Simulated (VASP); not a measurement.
# TiO (P-6m2) in VASP: notebook

Runs on TiO. Level: LDA. Tasks: single point.

All numbers are computed with VASP 6.6.1; they aren't measurements. Logs are shortened: lines on timing, memory, paths and dates and some standing lists are left out, and cuts for length are marked.

## 1. Starting point

It takes space group P-6m2 (No. 187, hexagonal). The conventional cell has a = 3.009 Å, b = 3.009 Å, c = 2.937 Å, α = 90.00°, β = 90.00°, γ = 120.00°. Ti (site symmetry -6m2) has 6 O at 2.27 Å as nearest neighbours. Around O (site symmetry -6m2) lie 6 Ti at 2.27 Å.

The cell comes from a database or a generator and needn't be the stable form of this composition.

## 2. Single point, LDA, collinear spin, antiferromagnetic start

Contents of INCAR:

```
SYSTEM = TiO
PREC = Accurate
ENCUT = 520
EDIFF = 1E-7
ISMEAR = 0
SIGMA = 0.05
LREAL = .False.
LASPH = .True.
NELM = 60
ALGO = Normal
ISIF = 2
LWAVE = .False.
LCHARG = .False.
ISPIN = 2
MAGMOM = 1 -1 0 0
LORBIT = 11
LMAXMIX = 4
GGA = CA
NBANDS = 30
```

Contents of KPOINTS:

```
regular mesh
0
Gamma
  7 7 7
  0 0 0
```

Contents of POSCAR:

```
TiO
1.0
   -1.5047170800      2.6062464300      2.9370586300
    3.0094341500      0.0000000000      2.9370586300
    1.5047170700      2.6062464300      0.0000000000
Ti O
2 2
Direct
    0.0000000000      0.0000000000      0.0000000000
    0.5000000000      0.5000000000      0.5000000000
    0.0833333333      0.4166666667      0.2500000000
    0.5833333333      0.9166666667      0.7500000000
```

Potentials or basis: VASP PAW LDA potentials, release 64 (Ti_sv, O).

On the command line:

```
cat potpaw_LDA.64/Ti_sv/POTCAR potpaw_LDA.64/O/POTCAR > POTCAR
mpirun -np 1 vasp_std > vasp.out
```

OUTCAR:

```text
SYSTEM = TiO
   PREC = Accurate
   ENCUT = 520
   EDIFF = 1E-7
   ISMEAR = 0
   LREAL = .False.
   LASPH = .True.
   NELM = 60
   ISIF = 2
   ISPIN = 2
   LORBIT = 11
   GGA = CA

 ion  position               nearest neighbor table
   1  0.000  0.000  0.000-   4 2.27   3 2.27   4 2.27   3 2.27   3 2.27   4 2.27
   2  0.500  0.500  0.500-   3 2.27   4 2.27   3 2.27   4 2.27   4 2.27   3 2.27
   3  0.083  0.417  0.250-   1 2.27   2 2.27   1 2.27   2 2.27   1 2.27   2 2.27
   4  0.583  0.917  0.750-   2 2.27   1 2.27   2 2.27   1 2.27   1 2.27   2 2.27

  LATTYP: Found a body centered orthorhombic cell.
 ALAT       =     3.0094341519
 B/A-ratio  =     1.7320508088
 C/A-ratio  =     1.9519009101

  Lattice vectors:

 A1 = (   1.5047170800,  -2.6062464300,  -2.9370586300)
 A2 = (  -1.5047170800,   2.6062464300,  -2.9370586300)
 A3 = (   3.0094341500,   0.0000000000,   2.9370586300)

Analysis of symmetry for initial positions (statically):
=====================================================================
 Subroutine PRICEL returns following result:

  LATTYP: Found a hexagonal cell.
 ALAT       =     3.0094341519
 C/A-ratio  =     0.9759504551
[... 12 lines left out ...]
 Subroutine GETGRP returns: Found  4 space group operations
 (whereof  4 operations were pure point group operations)
 out of a pool of  8 trial point group operations.

The static configuration has the point symmetry C_2v.

Analysis of symmetry for dynamics (positions and initial velocities):
=====================================================================
 Subroutine PRICEL returns following result:

  LATTYP: Found a hexagonal cell.
 ALAT       =     3.0094341519
 C/A-ratio  =     0.9759504551
[... 12 lines left out ...]
 Subroutine GETGRP returns: Found  4 space group operations
 (whereof  4 operations were pure point group operations)
 out of a pool of  8 trial point group operations.

The dynamic configuration has the point symmetry C_2v.

Analysis of structural, dynamic, and magnetic symmetry:
=====================================================================
 Subroutine PRICEL returns following result:

  LATTYP: Found a hexagonal cell.
 ALAT       =     3.0094341519
 C/A-ratio  =     0.9759504551
[... 12 lines left out ...]
 Subroutine GETGRP returns: Found  4 space group operations
 (whereof  4 operations were pure point group operations)
 out of a pool of  8 trial point group operations.

The overall configuration has the point symmetry C_2v.

 Subroutine INISYM returns: Found  4 space group operations
 (whereof  4 operations are pure point group operations),
 and found     2 'primitive' translations

----------------------------------------------------------------------------------------

                                     Primitive cell

  volume of cell :      23.0363
[... 118 lines left out ...]
   LEPSILON=     F    determine dielectric tensor
   LRPA    =     F    only Hartree local field effects (RPA)
 spin polarized calculation
 Gauss-broadening in eV      SIGMA  =   0.05
  energy-cutoff  :      520.00
  volume of cell :       46.07
 maximum number of plane-waves:      1274
   NGX = 15   NGY = 15   NGZ = 11

 number of electron      36.0000005 magnetization       0.0000000

 number of electron      36.0000005 magnetization      -0.0000000

 Free energy of the ion-electron system (eV)
  ---------------------------------------------------
  ext. energy  EPLUGINS =         0.00000000
  ---------------------------------------------------
  free energy    TOTEN  =       -38.07510057 eV

  energy without entropy =      -38.07475782  energy(sigma->0) =      -38.07492920

 E-fermi :   8.8527     XC(G=0): -12.3376

 val. band max:        8.6479805764   @ k =  -0.4286   0.4286   0.0000
 cond. band min:       8.8529680355   @ k =   0.4286   0.4286   0.0000
 fundamental gap:      0.2049874591
 Fermi energy:         8.8526689034

 spin component 1

 k-point     1 :       0.0000    0.0000    0.0000
  band No.  band energies     occupation
      1     -48.4120      1.00000
      2     -48.3116      1.00000
      3     -25.3094      1.00000
      4     -25.1206      1.00000
      5     -25.0151      1.00000
      6     -24.8200      1.00000
[... 781 lines left out ...]
     29      18.0667      0.00000
     30      20.5145      0.00000

 [... further k-points ...]

 spin component 2

 k-point     1 :       0.0000    0.0000    0.0000
  band No.  band energies     occupation
      1     -48.4120      1.00000
      2     -48.3116      1.00000
      3     -25.3094      1.00000
      4     -25.1206      1.00000
      5     -25.0151      1.00000
      6     -24.8200      1.00000
[... 781 lines left out ...]
     29      18.0667      0.00000
     30      20.5145      0.00000

 [... further k-points ...]
[... 5 lines left out ...]
  --------------------------------------------------------------------------------------
  -------------------------------------------------------------------------------------
  Total      -11.1659892    -11.2081743    -10.5216803     -0.0365333      0.0000000      0.0000000
  in kB     -388.2977297   -389.7647179   -365.8918605     -1.2704469      0.0000000      0.0000000
  external PRESSURE =    -381.3181027 kB  Pullay stress =       0.0000000 kB

 VOLUME and BASIS-vectors are now :
 -----------------------------------------------------------------------------
  energy-cutoff  :      520.00
  volume of cell :       46.07
      direct lattice vectors                 reciprocal lattice vectors
    -1.504717080  2.606246430  2.937058630    -0.166144190  0.095923392  0.170238345
     3.009434150  0.000000000  2.937058630     0.166144190 -0.095923392  0.170238345
     1.504717070  2.606246430  0.000000000     0.166144190  0.287770179 -0.170238345

 POSITION                                       TOTAL-FORCE (eV/Angst)
 -----------------------------------------------------------------------------------
      0.00000      0.00000      0.00000        -0.001649      0.000952      0.000000
      1.50472      2.60625      2.93706        -0.001649      0.000952      0.000000
      1.50472      0.86875      1.46853         0.001649     -0.000952      0.000000
      3.00943      3.47500      4.40559         0.001649     -0.000952      0.000000
 -----------------------------------------------------------------------------------
    total drift:                               -0.000606      0.000350      0.000000

  FREE ENERGIE OF THE ION-ELECTRON SYSTEM (eV)
  ---------------------------------------------------
  free  energy   TOTEN  =       -38.0751005734 eV

  energy  without entropy=      -38.0747578189  energy(sigma->0) =      -38.07492920

 total charge

# of ion       s       p       d       tot
------------------------------------------
    1        2.135   6.108   1.917  10.160
    2        2.135   6.108   1.917  10.160
    3        1.536   3.385   0.000   4.921
    4        1.536   3.385   0.000   4.921
--------------------------------------------------
tot          7.341  18.987   3.834  30.162

 magnetization (x)

# of ion       s       p       d       tot
------------------------------------------
    1       -0.000  -0.000  -0.000  -0.000
    2        0.000   0.000   0.000   0.000
    3        0.000   0.000   0.000   0.000
    4        0.000   0.000   0.000   0.000
--------------------------------------------------
tot          0.000   0.000   0.000   0.000
```

OSZICAR:

```text
N       E                     dE             d eps       ncg     rms          rms(c)
DAV:   1     0.442793763202E+03    0.44279E+03   -0.17637E+04  7688   0.145E+03
DAV:   2     0.692788455540E+01   -0.43587E+03   -0.41104E+03  7932   0.442E+02
DAV:   3    -0.413941041922E+02   -0.48322E+02   -0.47185E+02 10554   0.142E+02
DAV:   4    -0.440977774315E+02   -0.27037E+01   -0.26550E+01 11128   0.285E+01
DAV:   5    -0.441714193875E+02   -0.73642E-01   -0.73614E-01  9456   0.384E+00    0.186E+01
DAV:   6    -0.387319743157E+02    0.54394E+01   -0.22258E+01  9918   0.445E+01    0.789E+00
DAV:   7    -0.381745705398E+02    0.55740E+00   -0.26829E+00  9312   0.161E+01    0.407E+00
DAV:   8    -0.381021139367E+02    0.72457E-01   -0.74027E-01  9088   0.704E+00    0.146E+00
DAV:   9    -0.380758030461E+02    0.26311E-01   -0.12301E-01  9202   0.363E+00    0.692E-01
DAV:  10    -0.380753718351E+02    0.43121E-03   -0.65782E-03  9308   0.688E-01    0.375E-01
DAV:  11    -0.380751506555E+02    0.22118E-03   -0.23103E-03 10034   0.365E-01    0.782E-02
DAV:  12    -0.380751370519E+02    0.13604E-04   -0.39445E-04  9922   0.159E-01    0.579E-02
DAV:  13    -0.380751090327E+02    0.28019E-04   -0.43274E-05  9332   0.541E-02    0.288E-02
DAV:  14    -0.380751009779E+02    0.80548E-05   -0.30497E-05  9084   0.315E-02    0.718E-03
DAV:  15    -0.380751006935E+02    0.28439E-06   -0.17452E-06  8588   0.110E-02    0.307E-03
DAV:  16    -0.380751005915E+02    0.10203E-06   -0.85436E-08  6040   0.286E-03    0.159E-03
DAV:  17    -0.380751005734E+02    0.18082E-07   -0.79774E-08  4902   0.209E-03
   1 F= -.38075101E+02 E0= -.38074929E+02  d E =-.342754E-03  mag=    -0.0000
```

It took 2.7 min on 1 thread of Intel Xeon Platinum 8375C at 2.90GHz (Ice Lake), shared host; peak memory 0.24 GiB.

What came out:

- Free energy: -38.0751 eV
- Pressure: -38.1 GPa
- Band gap on the k mesh: none (metal or under the smearing width)
- Net moment: 0.00 μB per cell
- Valence electrons inside the program's atomic spheres: Ti 10.16; O 4.92

Stress tensor (GPa, compression positive):
```
-38.83  -0.13   0.00
 -0.13 -38.98   0.00
  0.00   0.00 -36.59
```

Levels at points of the mesh, in eV from the Fermi level:
Spin up:
```tsv
k point	band 16	band 17	band 18	band 19	band 20	band 21
(0.00, 0.00, 0.00)	-4.76	-2.41	-0.63	0.43	1.10	1.30
```
Spin down:
```tsv
k point	band 14	band 15	band 16	band 17	band 18	band 19	band 20	band 21	band 22	band 23
(0.00, 0.00, 0.00)	-5.07	-5.07	-4.76	-2.41	-0.63	0.43	1.10	1.30	1.30	1.55
```

Caveat: the pressure on the cell as given is tens of GPa; semilocal functionals often make such compounds metallic where correlation or magnetic order opens a gap, which also shifts bond lengths.

## 3. Single point, LDA, collinear spin, ferrimagnetic start

Contents of INCAR:

```
  ALGO = Fast
  EDIFF = 1E-6
  ENCUT = 520
  ISIF = 2
  ISMEAR = 0
  ISPIN = 2
  LASPH = T
  LCHARG = T
  LELF = T
  LMAXMIX = 4
  LORBIT = 11
  LREAL = F
  LVHAR = T
  LWAVE = F
  MAGMOM = 1 -0.5 0 0
  NBANDS = 30
  NELM = 80
  PREC = Accurate
  SIGMA = 0.05
```

Contents of KPOINTS:

```
k-points
0
Gamma
  7 7 7
```

POSCAR is that of step 2.

Potentials or basis: VASP PAW LDA potentials, release 64 (Ti_sv, O).

On the command line:

```
cat potpaw_LDA.64/Ti_sv/POTCAR potpaw_LDA.64/O/POTCAR > POTCAR
mpirun -np 1 vasp_std > vasp.out
```

Run time: 3.8 min. Hardware: 1 thread of Intel Xeon Platinum 8375C at 2.90GHz (Ice Lake), shared host; peak memory 0.24 GiB.

It converged, with:

| Item | Value |
| --- | --- |
| Free energy | -38.0751 eV |
| Pressure | -38.1 GPa |
| Band gap on the k mesh | none (metal or under the smearing width) |
| Net moment | 0.00 μB per cell |
| Valence electrons inside the program's atomic spheres | Ti 10.16; O 4.92 |

Stress tensor (GPa, compression positive):
```
-38.82  -0.13   0.00
 -0.13 -38.97   0.00
  0.00   0.00 -36.58
```

Levels at points of the mesh, in eV from the Fermi level:
Spin up:
| k point | band 14 | band 15 | band 16 | band 17 | band 18 | band 19 | band 20 | band 21 | band 22 | band 23 |
| --- | --- | --- | --- | --- | --- | --- | --- | --- | --- | --- |
| (0.00, 0.00, 0.00) | -5.07 | -5.07 | -4.76 | -2.41 | -0.63 | 0.44 | 1.10 | 1.30 | 1.30 | 1.55 |
Spin down:
```tsv
k point	band 14	band 15	band 16	band 17	band 18	band 19	band 20	band 21	band 22	band 23
(0.00, 0.00, 0.00)	-5.07	-5.07	-4.76	-2.41	-0.63	0.43	1.10	1.30	1.30	1.55
```

Caveat: the pressure on the cell as given is tens of GPa; semilocal functionals often make such compounds metallic where correlation or magnetic order opens a gap, which also shifts bond lengths.

## 4. Single point, LDA, collinear spin, random start

Contents of INCAR:

```
SYSTEM = TiO
PREC = Accurate
ENCUT = 520
EDIFF = 1E-6
ISMEAR = 0
SIGMA = 0.05
LREAL = .False.
LASPH = .True.
NELM = 100
ALGO = Normal
ISIF = 2
LWAVE = .False.
LCHARG = .True.
ISPIN = 2
MAGMOM = -0.05 0
LORBIT = 11
LMAXMIX = 4
LELF = .True.
LVHAR = .True.
```

Contents of KPOINTS:

```
Automatic mesh
0
Gamma
  7 7 6
  0 0 0
```

Contents of POSCAR:

```
TiO
1.0
    3.0094341500      0.0000000000      0.0000000000
   -1.5047170800      2.6062464300      0.0000000000
    0.0000000000      0.0000000000      2.9370586300
Ti O
1 1
Direct
    0.0000000000      0.0000000000      0.0000000000
    0.6666666667      0.3333333333      0.5000000000
```

On the command line:

```
cat potpaw_LDA.64/Ti_sv/POTCAR potpaw_LDA.64/O/POTCAR > POTCAR
mpirun -np 1 vasp_std > vasp.out
```

Wall time 12 s (1 thread of Intel Xeon Platinum 8375C at 2.90GHz (Ice Lake), shared host); peak memory 0.14 GiB.

Results (log left out):

```
Free energy                                           : -19.0355 eV
Pressure                                              : -38.2 GPa
Band gap on the k mesh                                : none (metal or under the smearing width)
Net moment                                            : 0.00 μB per cell
Valence electrons inside the program's atomic spheres : Ti 10.16; O 4.92
```

Stress tensor (GPa, compression positive):
```
-38.85   0.00   0.00
  0.00 -38.85   0.00
  0.00   0.00 -36.77
```

Levels at points of the mesh, in eV from the Fermi level:
Spin up:
| k point | band 7 | band 8 | band 9 | band 10 | band 11 | band 12 |
| --- | --- | --- | --- | --- | --- | --- |
| (0.00, 0.00, 0.00) | -5.11 | -4.81 | -2.45 | 0.39 | 1.26 | 1.26 |
| (0.00, 0.00, 0.50) | -4.80 | -4.80 | -0.04 | -0.04 | 0.71 | 1.31 |
Spin down:
| k point | band 7 | band 8 | band 9 | band 10 | band 11 | band 12 |
| --- | --- | --- | --- | --- | --- | --- |
| (0.00, 0.00, 0.00) | -5.11 | -4.81 | -2.45 | 0.39 | 1.26 | 1.26 |
| (0.00, 0.00, 0.50) | -4.80 | -4.80 | -0.04 | -0.04 | 0.71 | 1.31 |

Caveat: the pressure on the cell as given is tens of GPa; semilocal functionals often make such compounds metallic where correlation or magnetic order opens a gap, which also shifts bond lengths.

## 5. Single point, LDA, collinear spin, ferromagnetic start

Contents of INCAR:

```
ALGO = Fast
EDIFF = 1E-7
ENCUT = 520
ISIF = 2
ISMEAR = 0
ISPIN = 2
LASPH = True
LCHARG = False
LMAXMIX = 4
LORBIT = 11
LREAL = False
LWAVE = False
MAGMOM = 1 0
NBANDS = 20
NELM = 100
NUPDOWN = 0
PREC = Accurate
SIGMA = 0.05
```

Contents of KPOINTS:

```
k-points
0
Gamma
  7 7 6
```

POSCAR is that of step 4.

On the command line:

```
cat potpaw_LDA.64/Ti_sv/POTCAR potpaw_LDA.64/O/POTCAR > POTCAR
mpirun -np 1 vasp_std > vasp.out
```

Wall time 22 s (1 thread of Intel Xeon Platinum 8375C at 2.90GHz (Ice Lake), shared host); peak memory 0.14 GiB.

Results (log left out):

```yaml
Free_energy: -19.0355 eV
Pressure: -38.1 GPa
Net_moment: 0.00 μB per cell
Valence_electrons_inside_the_program's_atomic_spheres: Ti 10.16; O 4.92
```

Stress tensor (GPa, compression positive):
```
-38.80   0.00   0.00
  0.00 -38.80   0.00
  0.00   0.00 -36.73
```

Caveat: the pressure on the cell as given is tens of GPa; the total moment is fixed, so each spin has its own Fermi level.

## 6. Summary

| spin | fixed moment (μB) | k mesh | supercell matrix | gap on the mesh (eV) | pressure (GPa) | moment (μB) |
| --- | --- | --- | --- | --- | --- | --- |
| collinear, antiferromagnetic start | - | 7 × 7 × 7 | [0, 1, 1, 1, 0, 1, 1, 1, 0] | none | -38.1 | 0.00 |
| collinear, ferrimagnetic start | - | 7 × 7 × 7 | [0, 1, 1, 1, 0, 1, 1, 1, 0] | none | -38.1 | 0.00 |
| collinear, random start | - | 7 × 7 × 6 | - | none | -38.2 | 0.00 |
| collinear, ferromagnetic start | 0 | 7 × 7 × 6 | - | - | -38.1 | 0.00 |

Alike in all rows: task single point; level LDA; potentials or basis VASP PAW LDA potentials, release 64 (Ti_sv, O); cell as given; cutoff (eV) 520; smearing gaussian 0.05 eV.

Every run on the cell as given and a fine mesh finds a metal.

Caveats: the pressure on the cell as given is tens of GPa; semilocal functionals often make such compounds metallic where correlation or magnetic order opens a gap, which also shifts bond lengths (some runs); the total moment is fixed, so each spin has its own Fermi level (some runs).

Total energies depend on the potentials used, so only differences within one code and one set of settings carry meaning.
